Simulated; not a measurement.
Structure relaxation of Be3Sn

Theory: DFT PBE, scalar-relativistic, plane waves, PAW. Cutoff 420 eV, Γ-centred k mesh, Gaussian smearing, no spin polarisation in the final step.

Be3Sn was placed on the BiF3 (D0_3) structure type (Fm-3m, No. 225), with Sn in place of Bi, Be in place of F, at a guessed volume.

```
CELL_PARAMETERS angstrom
0.00000 3.02519 3.02519
3.02519 0.00000 3.02519
3.02519 3.02519 0.00000
ATOMIC_POSITIONS crystal
Be 0.50000 0.50000 0.50000
Be 0.25000 0.25000 0.25000
Be 0.75000 0.75000 0.75000
Sn 0.00000 0.00000 0.00000
```

Cell and atoms relax at zero pressure; the relaxation can't lower the symmetry of the start.

The zero of energy is the elements' standard structures at the same level; no fitted shifts are applied.

(1) Describe the relaxed structure.

(2) What are its volume, energy, density and gap?

Results:

(1) It keeps Fm-3m (No. 225). The result has the BiF3 (D0_3) structure. Conventional cell: a = 5.967 Å. Be on Wyckoff site b (1 atom of the primitive cell) is coordinated by 8 Be at 2.58 Å and 6 Sn at 2.98 Å; around Be on Wyckoff site c (2 atoms of the primitive cell) lie 4 Be at 2.58 Å, 4 Sn at 2.58 Å and 6 Be at 2.98 Å; around Sn lie 8 Be at 2.58 Å and 6 Be at 2.98 Å.

```
Be Sn
1.0
     0.00000    2.98370    2.98370
     2.98370    0.00000    2.98370
     2.98370    2.98370    0.00000
Be Sn
3 1
Cartesian
  2.9837 2.9837 2.9837
  1.4918 1.4918 1.4918
  4.4755 4.4755 4.4755
  0.0000 0.0000 0.0000
```

(2) The volume per atom is 13.28 Å³, the density is 4.56 g/cm³ and the energy over the elements is 0.77 eV/atom. The gap on the 14×14×14 mesh is 0 eV (a metal).

The final run used a 14×14×14 mesh on its 4-atom cell and 0.10 eV smearing. The k mesh leaves about 4 meV/atom of noise in metals. Symmetry constrained the relaxation, so the result can be a saddle point.

Cost: 2 runs of about 0.31 core-minutes in all, on Arm Neoverse V2 (shared hosts).